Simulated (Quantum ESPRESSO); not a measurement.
# HfO2 (Fm-3m): a volume series of phonon spectra

Wanted: mode Grüneisen parameters of HfO2 and a free-energy fit over volumes.

Calculated with Quantum ESPRESSO 7.5; DFT PBEsol, scalar-relativistic, plane waves, PseudoDojo norm-conserving pseudopotentials.

### Step 1. The starting structure

Symmetry: Fm-3m, No. 225, cubic system. The conventional cell has a = 5.115 Å, b = 5.115 Å, c = 5.115 Å, α = 90.00°, β = 90.00°, γ = 90.00°. Hf has 8 O at 2.21 Å nearest. O has 4 Hf at 2.21 Å nearest. Farther neighbours and most contacts between anions are not listed.

As a file:

```cif
data_structure
_symmetry_space_group_name_H-M 'P 1'
_symmetry_Int_Tables_number 1
_cell_length_a 3.6169
_cell_length_b 3.6169
_cell_length_c 3.6169
_cell_angle_alpha 60.000
_cell_angle_beta 60.000
_cell_angle_gamma 60.000
_cell_volume 33.46
loop_
_atom_site_label
_atom_site_type_symbol
_atom_site_fract_x
_atom_site_fract_y
_atom_site_fract_z
_atom_site_occupancy
Hf1 Hf 0.00000 0.00000 0.00000 1
O2 O 0.25000 0.25000 0.25000 1
O3 O 0.75000 0.75000 0.75000 1
```

### Step 2. A first coarse run

Before spending time, one coarse run tells the gap and the pressure of the starting cell.

File probe.in:

```
&control
   calculation = 'scf'
   prefix = 'x'
   outdir = './tmp'
   pseudo_dir = './pseudo'
   tprnfor = .true.
   tstress = .true.
   verbosity = 'high'
/
&system
   ibrav = 0
   nat = 3
   ntyp = 2
   ecutwfc = 84.0
   occupations = 'smearing'
   smearing = 'gaussian'
   degauss = 0.01
/
&electrons
   conv_thr = 1.0d-07
   mixing_beta = 0.7
   electron_maxstep = 100
/
ATOMIC_SPECIES
 Hf    178.4900  Hf.upf
 O      15.9990  O.upf
CELL_PARAMETERS angstrom
     0.000000000    2.557500000    2.557500000
     2.557500000    0.000000000    2.557500000
     2.557500000    2.557500000    0.000000000
ATOMIC_POSITIONS crystal
 Hf     0.000000000   0.000000000   0.000000000
 O      0.250000000   0.250000000   0.250000000
 O      0.750000000   0.750000000   0.750000000
K_POINTS automatic
 6 6 6 0 0 0
```

The run is started by

```console
$ OMP_NUM_THREADS=1 mpirun -n 8 pw.x -nk 8 -in probe.in > probe.out
```

The program printed:

```text
Program PWSCF v.7.5

     This program is part of the open-source Quantum ESPRESSO suite
     for quantum simulation of materials; please cite
         "P. Giannozzi et al., J. Phys.:Condens. Matter 21 395502 (2009);
         "P. Giannozzi et al., J. Phys.:Condens. Matter 29 465901 (2017);
         "P. Giannozzi et al., J. Chem. Phys. 152 154105 (2020);
     in publications or presentations arising from this work. More details at

     Message from routine setup:
     using ibrav=0 with symmetry is DISCOURAGED, use correct ibrav instead

     G-vector sticks info
     --------------------
     sticks:   dense  smooth     PW     G-vecs:    dense   smooth      PW
     Sum        1069    1069    313                23505    23505    3767

     Using Slab Decomposition

     bravais-lattice index     =            0
     lattice parameter (alat)  =       6.8349  a.u.
     unit-cell volume          =     225.7738 (a.u.)^3
     number of atoms/cell      =            3
     number of atomic types    =            2
     number of electrons       =        24.00
     number of Kohn-Sham states=           16
     kinetic-energy cutoff     =      84.0000  Ry
     charge density cutoff     =     336.0000  Ry
     scf convergence threshold =      1.0E-07
     mixing beta               =       0.7000
     number of iterations used =            8  plain     mixing
     Exchange-correlation= PBESOL
                           (   1   4  10   8   0   0   0)

     celldm(1)=   6.834858  celldm(2)=   0.000000  celldm(3)=   0.000000
     celldm(4)=   0.000000  celldm(5)=   0.000000  celldm(6)=   0.000000

     crystal axes: (cart. coord. in units of alat)
               a(1) = (   0.000000   0.707107   0.707107 )
               a(2) = (   0.707107   0.000000   0.707107 )
               a(3) = (   0.707107   0.707107   0.000000 )

     reciprocal axes: (cart. coord. in units 2 pi/alat)
               b(1) = ( -0.707107  0.707107  0.707107 )
               b(2) = (  0.707107 -0.707107  0.707107 )
               b(3) = (  0.707107  0.707107 -0.707107 )

     PseudoPot. # 1 for Hf read from file:
     ./pseudo/Hf.upf
     Pseudo is Norm-conserving + core correction, Zval = 12.0
     Using radial grid of 1656 points,  8 beta functions with:
                l(1) =   0
                l(2) =   0
                l(3) =   1
                l(4) =   1
                l(5) =   2
                l(6) =   2
                l(7) =   3
                l(8) =   3

     PseudoPot. # 2 for O  read from file:
     ./pseudo/O.upf
     Pseudo is Norm-conserving + core correction, Zval =  6.0
     Using radial grid of  936 points,  5 beta functions with:
                l(1) =   0
                l(2) =   0
                l(3) =   1
                l(4) =   1
                l(5) =   2

     atomic species   valence    mass     pseudopotential
     Hf               12.00   178.49000     Hf( 1.00)
     O                 6.00    15.99900     O ( 1.00)

     48 Sym. Ops., with inversion, found

                                    s                        frac. trans.

      isym =  1     identity

 cryst.   s( 1) = (     1          0          0      )
                  (     0          1          0      )
                  (     0          0          1      )

 cart.    s( 1) = (  1.0000000 -0.0000000  0.0000000 )
                  ( -0.0000000  1.0000000  0.0000000 )
                  ( -0.0000000  0.0000000  1.0000000 )

      isym =  2     180 deg rotation - cart. axis [0,0,1]

 cryst.   s( 2) = (     0          1         -1      )
                  (     1          0         -1      )
                  (     0          0         -1      )

 cart.    s( 2) = ( -1.0000000  0.0000000  0.0000000 )
                  (  0.0000000 -1.0000000  0.0000000 )
                  (  0.0000000 -0.0000000  1.0000000 )

      isym =  3     180 deg rotation - cart. axis [0,1,0]

 cryst.   s( 3) = (     0         -1          1      )
                  (     0         -1          0      )
                  (     1         -1          0      )

 cart.    s( 3) = ( -1.0000000 -0.0000000 -0.0000000 )
                  (  0.0000000  1.0000000 -0.0000000 )
                  (  0.0000000  0.0000000 -1.0000000 )

      isym =  4     180 deg rotation - cart. axis [1,0,0]

 cryst.   s( 4) = (    -1          0          0      )
                  (    -1          0          1      )
                  (    -1          1          0      )

 cart.    s( 4) = (  1.0000000  0.0000000 -0.0000000 )
                  ( -0.0000000 -1.0000000 -0.0000000 )
                  ( -0.0000000 -0.0000000 -1.0000000 )

      isym =  5     180 deg rotation - cart. axis [1,1,0]

 cryst.   s( 5) = (    -1          0          1      )
[...]
cart.    s( 5) = ( -0.0000000  1.0000000 -0.0000000 )
[...]
isym =  6     180 deg rotation - cart. axis [1,-1,0]

 cryst.   s( 6) = (     0         -1          0      )
[...]
cart.    s( 6) = (  0.0000000 -1.0000000 -0.0000000 )
[...]
isym =  7      90 deg rotation - cart. axis [0,0,-1]

 cryst.   s( 7) = (     0          1          0      )
[...]
cart.    s( 7) = (  0.0000000  1.0000000  0.0000000 )
[...]
isym =  8      90 deg rotation - cart. axis [0,0,1]

 cryst.   s( 8) = (     1          0         -1      )
[...]
cart.    s( 8) = ( -0.0000000 -1.0000000  0.0000000 )
[...]
isym =  9     180 deg rotation - cart. axis [1,0,1]

 cryst.   s( 9) = (    -1          1          0      )
[...]
cart.    s( 9) = (  0.0000000  0.0000000  1.0000000 )
[...]
isym = 10     180 deg rotation - cart. axis [-1,0,1]

 cryst.   s(10) = (     0          0         -1      )
[...]
cart.    s(10) = ( -0.0000000  0.0000000 -1.0000000 )
[...]
isym = 11      90 deg rotation - cart. axis [0,1,0]

 cryst.   s(11) = (     0          0          1      )
[...]
cart.    s(11) = ( -0.0000000 -0.0000000  1.0000000 )
[...]
isym = 12      90 deg rotation - cart. axis [0,-1,0]

 cryst.   s(12) = (     1         -1          0      )
[...]
cart.    s(12) = (  0.0000000 -0.0000000 -1.0000000 )
[...]
isym = 13     180 deg rotation - cart. axis [0,1,1]

 cryst.   s(13) = (     1          0          0      )
[...]
cart.    s(13) = ( -1.0000000  0.0000000 -0.0000000 )
[...]
occupation numbers
     1.0000   1.0000   1.0000   1.0000   1.0000   1.0000   1.0000   1.0000
     1.0000   1.0000   1.0000   1.0000   0.0000   0.0000   0.0000   0.0000

          k =-0.3536-0.3536 0.3536 (  2938 PWs)   bands (ev):

   -49.4058 -18.2802 -17.9356 -17.9356  -5.4671  -4.4303   7.5635   7.5635
     8.7305   9.0831   9.9656   9.9656  16.2642  16.2642  18.5333  20.8842

     occupation numbers
     1.0000   1.0000   1.0000   1.0000   1.0000   1.0000   1.0000   1.0000
     1.0000   1.0000   1.0000   1.0000   0.0000   0.0000   0.0000   0.0000

          k = 0.2357 0.0000-0.0000 (  2922 PWs)   bands (ev):

[...]
occupation numbers
[...]
k = 0.3536 0.1179-0.1179 (  2933 PWs)   bands (ev):

[...]
occupation numbers
[...]
k =-0.2357-0.4714 0.4714 (  2937 PWs)   bands (ev):

[...]
occupation numbers
[...]
k =-0.1179-0.3536 0.3536 (  2936 PWs)   bands (ev):

[...]
occupation numbers
[...]
k = 0.0000-0.2357 0.2357 (  2918 PWs)   bands (ev):

[...]
occupation numbers
[...]
k = 0.4714 0.0000-0.0000 (  2918 PWs)   bands (ev):

[...]
occupation numbers
[...]
k =-0.1179-0.5893 0.5893 (  2937 PWs)   bands (ev):

[...]
occupation numbers
[...]
k =-0.0000-0.4714 0.4714 (  2950 PWs)   bands (ev):

[...]
occupation numbers
[...]
k =-0.7071 0.0000 0.0000 (  2954 PWs)   bands (ev):

[...]
occupation numbers
[...]
k =-0.2357-0.4714 0.7071 (  2938 PWs)   bands (ev):

[...]
occupation numbers
[...]
k =-0.1179-0.3536 0.5893 (  2944 PWs)   bands (ev):

   -49.4028 -18.1948 -18.1013 -17.9787  -4.9578  -4.6961   6.8870   6.9398
     8.7036   9.4154  10.5536  11.0209  16.3032  16.7488  18.5924  19.1658

     occupation numbers
     1.0000   1.0000   1.0000   1.0000   1.0000   1.0000   1.0000   1.0000
     1.0000   1.0000   1.0000   1.0000   0.0000   0.0000   0.0000   0.0000

          k =-0.7071 0.2357 0.0000 (  2954 PWs)   bands (ev):

   -49.4018 -18.2289 -18.0794 -18.0039  -4.8716  -4.6946   5.9950   7.4396
     8.7878   9.7429  10.3678  11.6360  16.0951  16.9863  18.3622  19.0310

     occupation numbers
     1.0000   1.0000   1.0000   1.0000   1.0000   1.0000   1.0000   1.0000
     1.0000   1.0000   1.0000   1.0000   0.0000   0.0000   0.0000   0.0000

     the Fermi energy is    13.9972 ev

!    total energy              =    -179.15471938 Ry
     estimated scf accuracy    <       0.00000002 Ry
     smearing contrib. (-TS)   =      -0.00000000 Ry
     internal energy E=F+TS    =    -179.15471938 Ry

     The total energy is F=E-TS. E is the sum of the following terms:
     one-electron contribution =     -27.69360857 Ry
     hartree contribution      =      27.90514755 Ry
     xc contribution           =     -44.89953213 Ry
     ewald contribution        =    -134.46672623 Ry

     convergence has been achieved in  10 iterations

     Forces acting on atoms (cartesian axes, Ry/au):

     atom    1 type  1   force =    -0.00000000    0.00000000    0.00000000
     atom    2 type  2   force =    -0.00000000    0.00000000    0.00000000
     atom    3 type  2   force =     0.00000000   -0.00000000   -0.00000000
     The non-local contrib.  to forces
     atom    1 type  1   force =     0.00000000    0.00000000   -0.00000000
     atom    2 type  2   force =     0.00000000    0.00000000   -0.00000000
     atom    3 type  2   force =    -0.00000000   -0.00000000    0.00000000
     The ionic contribution  to forces
     atom    1 type  1   force =    -0.00000000   -0.00000000   -0.00000000
     atom    2 type  2   force =    -0.00000000   -0.00000000   -0.00000000
     atom    3 type  2   force =     0.00000000    0.00000000   -0.00000000
     The local contribution  to forces
     atom    1 type  1   force =    -0.00000000   -0.00000000   -0.00000000
     atom    2 type  2   force =     0.00000000    0.00000000    0.00000000
     atom    3 type  2   force =     0.00000000    0.00000000    0.00000000
     The core correction contribution to forces
     atom    1 type  1   force =    -0.00000000   -0.00000000    0.00000000
     atom    2 type  2   force =    -0.00000000   -0.00000000   -0.00000000
     atom    3 type  2   force =    -0.00000000   -0.00000000   -0.00000000
     The Hubbard contrib.    to forces
     atom    1 type  1   force =     0.00000000    0.00000000    0.00000000
     atom    2 type  2   force =     0.00000000    0.00000000    0.00000000
     atom    3 type  2   force =     0.00000000    0.00000000    0.00000000
     The SCF correction term to forces
     atom    1 type  1   force =    -0.00000000    0.00000000    0.00000000
     atom    2 type  2   force =     0.00000000    0.00000000    0.00000000
     atom    3 type  2   force =    -0.00000000    0.00000000   -0.00000000

     Total force =     0.000000     Total SCF correction =     0.000000

     Computing stress (Cartesian axis) and pressure

          total   stress  (Ry/bohr**3)                   (kbar)     P=     -132.00
  -0.00089732  -0.00000000  -0.00000000         -132.00       -0.00       -0.00
  -0.00000000  -0.00089732  -0.00000000           -0.00     -132.00       -0.00
  -0.00000000  -0.00000000  -0.00089732           -0.00       -0.00     -132.00

     kinetic stress (kbar)  31686.37      0.00      0.00
                               -0.00  31686.37      0.00
                                0.00      0.00  31686.37

     local   stress (kbar)  -1535.64      0.00      0.00
                                0.00  -1535.64      0.00
                                0.00      0.00  -1535.64

     nonloc. stress (kbar)    -36.51     -0.00     -0.00
                               -0.00    -36.51     -0.00
                               -0.00     -0.00    -36.51

     hartree stress (kbar)   6060.62     -0.00      0.00
                               -0.00   6060.62      0.00
                                0.00      0.00   6060.62

     exc-cor stress (kbar)   5037.07      0.00     -0.00
                                0.00   5037.07      0.00
                               -0.00      0.00   5037.07

     corecor stress (kbar) -12139.55     -0.00     -0.00
                               -0.00 -12139.55     -0.00
                               -0.00     -0.00 -12139.55

     ewald   stress (kbar) -29204.36      0.00      0.00
                                0.00 -29204.36      0.00
                                0.00      0.00 -29204.36

     hubbard stress (kbar)      0.00      0.00      0.00
                                0.00      0.00      0.00
                                0.00      0.00      0.00

     DFT-D   stress (kbar)      0.00      0.00      0.00
[...]
XDM     stress (kbar)      0.00      0.00      0.00
[...]
dft-nl  stress (kbar)      0.00      0.00      0.00
                                0.00      0.00      0.00
                                0.00      0.00      0.00

     TS-vdW  stress (kbar)      0.00      0.00      0.00
                                0.00      0.00      0.00
                                0.00      0.00      0.00

     MDB     stress (kbar)      0.00      0.00      0.00
                                0.00      0.00      0.00
                                0.00      0.00      0.00

     3D-RISM stress (kbar)      0.00      0.00      0.00
                                0.00      0.00      0.00
                                0.00      0.00      0.00

     Writing all to output data dir ./tmp/x.save/ :
     XML data file, charge density, pseudopotentials, collected wavefunctions

   JOB DONE.
```

Run time: 3 s. Hardware: 8 MPI ranks of Arm Neoverse V1, shared host.

A gap read on the k-mesh alone can miss the band edges.

This step gave:

| Item | Value |
| --- | --- |
| volume per atom | 11.15 Å³ |
| pressure | -13.20 GPa |
| gap on the k-mesh | 3.641 eV |

The start is under -13 GPa at this level and looks like an insulator or semiconductor on this mesh.

(Continued in part 2 of 8.)

[Logs are printed without paths, hosts, clocks, repeated set-up lines and the standing remarks that a program may print on its own settings, such as how far it seeks lower states.]

[Hosts, paths, dates, database ids (printed as entryN), source tags and the programs' standing remarks are cut or masked in the printed files.]

[A step with changed settings may run another functional than the one named; its input shows which.]

[Of the runs on displaced cells, only some may be shown.]
